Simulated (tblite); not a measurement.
# How the settings of tblite move a run on SrIBr

Simulated with tblite 0.8.0. This is a test of settings. The cell was built from a prototype and was relaxed with r2SCAN in plane waves (unnamed code). It may be hypothetical. It is a single sheet, repeated along a and b, with vacuum along c. All runs are without spin polarisation.

The sheet's in-plane cell has a = 4.473 Å, b = 4.473 Å (γ = 120.0°), and its outermost atoms lie 3.80 Å apart along the normal. Around Sr lie 3 Br at 3.11 Å and 3 I at 3.31 Å; around Br lie 3 Sr at 3.11 Å; around I lie 3 Sr at 3.31 Å.

The base run uses GFN2-xTB on a cluster of 27 atoms.

```python
import json
from ase import Atoms
from ase.build import make_supercell
from ase.units import Bohr, GPa, Hartree
from tblite.interface import Calculator

atoms = Atoms(['Sr', 'Br', 'I'],
              cell=[[4.47274202, 0.0, 0.0], [-2.23637101, 3.87350822, 0.0], [0.0, 0.0, 31.96671936]],
              scaled_positions=[[0.333333333, 0.666666667, 0.285034189], [0.666666667, 0.333333333, 0.339177901], [0.666666667, 0.333333333, 0.220416341]],
              pbc=True)
cluster = make_supercell(atoms, [[3, 0, 0], [0, 3, 0], [0, 0, 1]])
calc = Calculator('GFN2-xTB', cluster.numbers, cluster.positions / Bohr, lattice=cluster.cell[:] / Bohr, periodic=cluster.pbc)
calc.set('temperature', 0.02 / Hartree)
calc.set('max-iter', 150)
res = calc.singlepoint()
levels = res.get('orbital-energies') * Hartree
nv = round(res.get('orbital-occupations').sum() / 2)
cells = len(cluster) // len(atoms)
out = {'energy_per_cell': res.get('energy') * Hartree / cells, 'homo': levels[nv - 1], 'lumo': levels[nv],
       'stress': (-res.get('virial') * Hartree / cluster.get_volume() / GPa).tolist(), 'charges': res.get('charges')[:len(atoms)].tolist(), 'electrons': 2 * nv / cells}
json.dump(out, open('results.json', 'w'))
for key, value in out.items():
    print(key, value)
```

Command: `python run.py`. It took 1 s on 1 thread of Arm Neoverse V2, with other jobs on the host, peak memory 0.096 GiB.

It converged with a gap of 5.19 eV. xTB was fitted to molecules, so gaps, charges and pressures of solids can be far off.

Each further run moved one setting: method (Hamiltonian); temperature (electronic temperature in eV); mixer-damping (damping of the charge mixer); charge (charge of the whole cluster); cluster (size of the cluster in conventional cells). Changes are from the base run, which isn't itself converged in every setting; energies of another Hamiltonian, functional, basis or charge aren't compared, and those at a high electronic temperature are mostly its entropy term.

| setting | how it ended | gap change (eV) | energy change (meV/atom) | pressure change (GPa) | time (s) |
| --- | --- | --- | --- | --- | --- |
| method = IPEA1-xTB | converged | -0.04 | – | – | 0.83 |
| temperature = 0.001 | converged | 0.00 | 0.0 | – | 1.1 |
| mixer-damping = 0.1 | converged | 0.00 | 0.0 | – | 1.2 |
| charge = 2.0 (poor on purpose) | converged | – | – | – | 1.1 |
| cluster = 1x1x1 (poor on purpose) | converged | 0.03 | 1907.3 | – | 0.62 |
| cluster = 4x4x1 | converged | -0.01 | -50.8 | – | 1.9 |

temperature = 0.001 changes nothing that matters here. mixer-damping = 0.1 changes nothing that matters here.

No spin-orbit coupling is included; it can move band edges with weight on the heavy atoms by tenths of an eV.
